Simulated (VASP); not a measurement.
# Ag (an interface model) in VASP: single point with PBE

Aim: the single point of Ag (an interface model) with PBE.

All numbers are computed with VASP 6.6.1; they aren't measurements. Logs are shortened: lines on timing, memory, paths and dates and some standing lists are left out, and cuts for length are marked.

## Step 1: The crystal as given

The cell holds a interface, 11 atoms: a = 2.931 Å, b = 2.931 Å, c = 26.323 Å, α = 90.00°, β = 90.00°, γ = 120.00°.

The cell was built by a generator and needn't be a form met in nature.

## Step 2: Single point, PBE

INCAR

```
SYSTEM = Ag
PREC     = Accurate       ! precision mode
ENCUT    = 520            ! plane-wave cutoff, eV
EDIFF    = 1E-7           ! SCF threshold, eV
ISMEAR   = 1              ! smearing method
SIGMA    = 0.1            ! smearing width, eV
LREAL    = .False.        ! projectors in reciprocal space
LASPH    = .True.         ! aspherical terms in the spheres
NELM     = 60             ! most SCF steps
ALGO     = Normal         ! electronic algorithm
ISIF     = 2              ! what is computed and relaxed
LWAVE    = .False.        ! write WAVECAR
LCHARG   = .False.        ! write CHGCAR
GGA      = PE             ! functional
NBANDS   = 72             ! bands
KPAR     = 4
```

KPOINTS

```
regular mesh
0
Gamma
  18 18 3
  0 0 0
```

POSCAR

```
Ag
1.0
    2.9307737300      0.0000000000      0.0000000000
   -1.4653869200      2.5381245400      0.0000000000
    0.0000000000      0.0000000000     26.3226322400
Ag
11
Direct
    0.0000000000      0.0000000000      0.0000000000
    0.3333330000      0.6666670000      0.0909090900
    0.6666670000      0.3333330000      0.1818181900
    0.0000000000      0.0000000000      0.2727272800
    0.3333330000      0.6666670000      0.3636363800
    0.6666670000      0.3333330000      0.4545454700
    0.0000000000      0.0000000000      0.5454546100
    0.3333330000      0.6666670000      0.6363637000
    0.6666670000      0.3333330000      0.7272727900
    0.0000000000      0.0000000000      0.8181818900
    0.3333330000      0.6666670000      0.9090909800
```

Potentials or basis: VASP PAW PBE potentials, release 64 (Ag).

Launch:

```sh
$ cat potpaw_PBE.64/Ag/POTCAR > POTCAR
$ mpirun -np 4 vasp_std > vasp.out
```

OUTCAR:

```text
SYSTEM = Ag
   PREC = Accurate
   ENCUT = 520
   EDIFF = 1E-7
   ISMEAR = 1
   LREAL = .False.
   LASPH = .True.
   NELM = 60
   ISIF = 2
   GGA = PE

 ion  position               nearest neighbor table
   1  0.000  0.000  0.000-  11 2.93  11 2.93  11 2.93   2 2.93   2 2.93   2 2.93
   2  0.333  0.667  0.091-   1 2.93   3 2.93   3 2.93   1 2.93   1 2.93   3 2.93
   3  0.667  0.333  0.182-   4 2.93   2 2.93   2 2.93   4 2.93   4 2.93   2 2.93
   4  0.000  0.000  0.273-   3 2.93   5 2.93   3 2.93   3 2.93   5 2.93   5 2.93
   5  0.333  0.667  0.364-   6 2.93   6 2.93   4 2.93   4 2.93   4 2.93   6 2.93
   6  0.667  0.333  0.455-   5 2.93   5 2.93   7 2.93   7 2.93   7 2.93   5 2.93
   7  0.000  0.000  0.545-   8 2.93   6 2.93   8 2.93   8 2.93   6 2.93   6 2.93
   8  0.333  0.667  0.636-   9 2.93   7 2.93   9 2.93   7 2.93   7 2.93   9 2.93
   9  0.667  0.333  0.727-   8 2.93   8 2.93  10 2.93  10 2.93  10 2.93   8 2.93
  10  0.000  0.000  0.818-  11 2.93   9 2.93  11 2.93  11 2.93   9 2.93   9 2.93
  11  0.333  0.667  0.909-   1 2.93   1 2.93   1 2.93  10 2.93  10 2.93  10 2.93

  LATTYP: Found a hexagonal cell.
 ALAT       =     2.9307737300
 C/A-ratio  =     8.9814617794

  Lattice vectors:

 A1 = (   2.9307737300,   0.0000000000,   0.0000000000)
 A2 = (  -1.4653869200,   2.5381245400,   0.0000000000)
 A3 = (   0.0000000000,   0.0000000000,  26.3226322400)

Analysis of symmetry for initial positions (statically):
=====================================================================
 Subroutine PRICEL returns:
 Original cell was already a primitive cell.

 Routine SETGRP: Setting up the symmetry group for a
 hexagonal supercell.

 Subroutine GETGRP returns: Found 12 space group operations
 (whereof  6 operations were pure point group operations)
 out of a pool of 24 trial point group operations.

The static configuration has the point symmetry C_3v.
 The point group associated with its full space group is D_3d.

Analysis of symmetry for dynamics (positions and initial velocities):
=====================================================================
 Subroutine PRICEL returns:
 Original cell was already a primitive cell.

 Routine SETGRP: Setting up the symmetry group for a
 hexagonal supercell.

 Subroutine GETGRP returns: Found 12 space group operations
 (whereof  6 operations were pure point group operations)
 out of a pool of 24 trial point group operations.

The dynamic configuration has the point symmetry C_3v.
 The point group associated with its full space group is D_3d.

 Subroutine INISYM returns: Found 12 space group operations
 (whereof  6 operations are pure point group operations),
 and found     1 'primitive' translations

----------------------------------------------------------------------------------------

                                     Primitive cell

  volume of cell :     195.8053

  direct lattice vectors                    reciprocal lattice vectors
     2.930773730  0.000000000  0.000000000     0.341206825  0.196995857  0.000000000
    -1.465386920  2.538124540  0.000000000     0.000000000  0.393991699  0.000000000
     0.000000000  0.000000000 26.322632240     0.000000000  0.000000000  0.037990122

  length of vectors
     2.930773730  2.930773790 26.322632240     0.393991707  0.393991699  0.037990122

  position of ions in fractional coordinates (direct lattice)
     0.000000000  0.000000000  0.000000000
     0.333333000  0.666667000  0.090909090
     0.666667000  0.333333000  0.181818190
     0.000000000  0.000000000  0.272727280
     0.333333000  0.666667000  0.363636380
     0.666667000  0.333333000  0.454545470
     0.000000000  0.000000000  0.545454610
     0.333333000  0.666667000  0.636363700
     0.666667000  0.333333000  0.727272790
     0.000000000  0.000000000  0.818181890
     0.333333000  0.666667000  0.909090980

  ion indices of the primitive-cell ions
   primitive index   ion index
                 1           1
                 2           2
                 3           3
                 4           4
                 5           5
                 6           6
                 7           7
                 8           8
                 9           9
                10          10
                11          11

----------------------------------------------------------------------------------------

 KPOINTS: regular mesh

Automatic generation of k-mesh.
 Grid dimensions read from file:
 generate k-points for:   18   18    3

 Generating k-lattice:

  Cartesian coordinates                     Fractional coordinates (reciprocal lattice)
     0.018955935  0.010944214  0.000000000     0.055555556  0.000000000  0.000000000
     0.000000000  0.021888428  0.000000000     0.000000000  0.055555556  0.000000000
     0.000000000  0.000000000  0.012663374     0.000000000  0.000000000  0.333333333

  Length of vectors
     0.021888428  0.021888428  0.012663374

  Shift w.r.t. Gamma in fractional coordinates (k-lattice)
     0.000000000  0.000000000  0.000000000

 Subroutine IBZKPT returns following result:
 ===========================================

 Found    101 irreducible k-points:

 Following reciprocal coordinates:
            Coordinates               Weight
  0.000000  0.000000  0.000000      1.000000
  0.055556  0.000000  0.000000      6.000000
  0.111111  0.000000  0.000000      6.000000
  0.166667  0.000000  0.000000      6.000000
  0.222222  0.000000  0.000000      6.000000
  0.277778  0.000000  0.000000      6.000000
[... 16 lines left out ...]
  0.333333  0.111111  0.000000     12.000000
  0.388889  0.111111  0.000000     12.000000
 [... further k-points ...]
   k-points           NKPTS =    101   k-points in BZ     NKDIM =    101   number of bands    NBANDS=     72
   number of dos      NEDOS =    301   number of ions     NIONS =     11
   total plane-waves  NPLWV = 112896
   dimension x,y,z NGX =    24 NGY =   24 NGZ =  196
   dimension x,y,z NGXF=    48 NGYF=   48 NGZF=  392
   ions per type =              11
   NGX,Y,Z   is equivalent  to a cutoff of  13.61, 13.61, 12.38 a.u.
   NGXF,Y,Z  is equivalent  to a cutoff of  27.23, 27.23, 24.76 a.u.
 SYSTEM =  Ag
   PREC   = accura    normal or accurate (medium, high low for compatibility)
   ISTART =      0    job   : 0-new  1-cont  2-samecut
   ICHARG =      2    charge: 1-file 2-atom 10-const
   ISPIN  =      1    spin polarized calculation?
   LNONCOLLINEAR =      F non collinear calculations
   LSORBIT =      F    spin-orbit coupling
   LASPH  =      T    aspherical Exc in radial PAW
   ENCUT  =  520.0 eV  38.22 Ry    6.18 a.u.   5.45  5.45 48.94*2*pi/ulx,y,z
   NELM   =     60;   NELMIN=  2; NELMDL= -5     # of ELM steps
   EDIFF  = 0.1E-06   stopping-criterion for ELM
   LREAL  =      F    real-space projection
   EDIFFG = 0.1E-05   stopping-criterion for IOM
   NSW    =      0    number of steps for IOM
   IBRION =     -1    ionic relax: 0-MD 1-quasi-New 2-CG
   NFREE  =      0    steps in history (QN), initial steepest desc. (CG)
   ISIF   =      2    stress and relaxation
   ISYM   =      2    0-nonsym 1-usesym 2-fastsym
   POTIM  = 0.5000    time-step for ionic-motion
   TEBEG  =    0.0;   TEEND  =   0.0 temperature during run
   PSTRESS=    0.0 pullay stress
   NELECT =     121.0000    total number of electrons
   NUPDOWN=      -1.0000    fix difference up-down
   EMIN   =  10.00;   EMAX   =-10.00  energy-range for DOS
   EFERMI =   0.00;   METHOD = LEGACY
   ISMEAR =     1;   SIGMA  =   0.10  broadening in eV -4-tet -1-fermi 0-gaus
   EFERMI_NEDOS =   21; number of points for ismear=-14 and -15
   IALGO  =     38    algorithm
   IMIX   =      4    mixing-type and parameters
     AMIX     =   0.40;   BMIX     =  1.00
     AMIX_MAG =   1.60;   BMIX_MAG =  1.00
  volume/ion in A,a.u.               =      17.80       120.12
  Fermi-wavevector in a.u.,A,eV,Ry     =   1.394425  2.635081 26.455449  1.944421
  Thomas-Fermi vector in A             =   2.517975
   LORBIT       =      0    0 simple, 1 ext, 2 COOP (PROOUT), +10 PAW based schemes
   GGA     = PE    functional components
   LHFCALC =     F    Hartree Fock is set to
   AEXX    =    0.0000 exact exchange contribution
   IVDW    =     0    specifies the selected vdW correction
   LEPSILON=     F    determine dielectric tensor
   LRPA    =     F    only Hartree local field effects (RPA)
 non-spin polarized calculation
 Methfessel and Paxton  Order N= 1 SIGMA  =   0.10
  energy-cutoff  :      520.00
  volume of cell :      195.81
 maximum number of plane-waves:      5384
 NGX is ok and might be reduce to    24
   NGX = 11   NGY = 11   NGZ = 97

 number of electron     121.0000032 magnetization

 Free energy of the ion-electron system (eV)
  ---------------------------------------------------
  ext. energy  EPLUGINS =         0.00000000
  ---------------------------------------------------
  free energy    TOTEN  =       -29.90047971 eV

  energy without entropy =      -29.90171555  energy(sigma->0) =      -29.90089166

 E-fermi :   7.8278     XC(G=0): -11.9542

 val. band max:        7.8226272735   @ k =  -0.1667   0.3889   0.3333
 cond. band min:       7.8332286267   @ k =   0.0000   0.3333   0.3333
 fundamental gap:      0.0106013532
 Fermi energy:         7.8278464591

 k-point     1 :       0.0000    0.0000    0.0000
  band No.  band energies     occupation
      1       0.3893      2.00000
      2       0.6343      2.00000
      3       0.6376      2.00000
      4       1.2780      2.00000
      5       1.2788      2.00000
      6       1.7247      2.00000
[... 64 lines left out ...]
     71      17.7994      0.00000
     72      17.7999      0.00000
[... 1723 lines left out ...]
     71      13.3319      0.00000
     72      13.5373      0.00000

 [... further k-points ...]

------------------------ aborting loop because EDIFF is reached ----------------------------------------

  FORCE on cell =-STRESS in cart. coord.  units (eV):
  Direction    XX          YY          ZZ          XY          YZ          ZX
  --------------------------------------------------------------------------------------
  -------------------------------------------------------------------------------------
  Total        0.1274532      0.1274532      0.1541608     -0.0000000     -0.0000000      0.0000000
  in kB        1.0428861      1.0428862      1.2614211     -0.0000000     -0.0000000      0.0000000
  external PRESSURE =       1.1157311 kB  Pullay stress =       0.0000000 kB

 VOLUME and BASIS-vectors are now :
 -----------------------------------------------------------------------------
  energy-cutoff  :      520.00
  volume of cell :      195.81
      direct lattice vectors                 reciprocal lattice vectors
     2.930773730  0.000000000  0.000000000     0.341206825  0.196995857  0.000000000
    -1.465386920  2.538124540  0.000000000     0.000000000  0.393991699  0.000000000
     0.000000000  0.000000000 26.322632240     0.000000000  0.000000000  0.037990122

 POSITION                                       TOTAL-FORCE (eV/Angst)
 -----------------------------------------------------------------------------------
      0.00000      0.00000      0.00000         0.000000     -0.000000      0.016049
     -0.00000      1.69208      2.39297        -0.000000      0.000000      0.015352
      1.46539      0.84604      4.78593        -0.000000      0.000000      0.001220
      0.00000      0.00000      7.17890         0.000000     -0.000000     -0.001900
     -0.00000      1.69208      9.57187         0.000000     -0.000000     -0.001945
      1.46539      0.84604     11.96483        -0.000000     -0.000000      0.000000
      0.00000      0.00000     14.35780        -0.000000      0.000000      0.001945
     -0.00000      1.69208     16.75077        -0.000000     -0.000000      0.001900
      1.46539      0.84604     19.14373         0.000000     -0.000000     -0.001220
      0.00000      0.00000     21.53670         0.000000     -0.000000     -0.015352
     -0.00000      1.69208     23.92967        -0.000000      0.000000     -0.016049
 -----------------------------------------------------------------------------------
    total drift:                                0.000404     -0.000233      0.000284

  FREE ENERGIE OF THE ION-ELECTRON SYSTEM (eV)
  ---------------------------------------------------
  free  energy   TOTEN  =       -29.9004797096 eV

  energy  without entropy=      -29.9017155484  energy(sigma->0) =      -29.90089166
```

It took 4.5 min on 4 MPI ranks of Intel Xeon 6975P-C (Granite Rapids), shared host; peak memory 0.97 GiB.

What came out:

| Item | Value |
| --- | --- |
| Free energy | -29.9005 eV |
| Pressure | 0.1 GPa |
| Largest force | 0.016 eV/Å |
| Band gap on the k mesh | none (metal or under the smearing width) |

Forces on the atoms (eV/Å):
```
Ag   0.000  0.000  0.016
Ag   0.000  0.000  0.015
Ag   0.000  0.000  0.001
Ag   0.000  0.000 -0.002
Ag   0.000  0.000 -0.002
Ag   0.000  0.000  0.000
Ag   0.000  0.000  0.002
Ag   0.000  0.000  0.002
Ag   0.000  0.000 -0.001
Ag   0.000  0.000 -0.015
Ag   0.000  0.000 -0.016
```
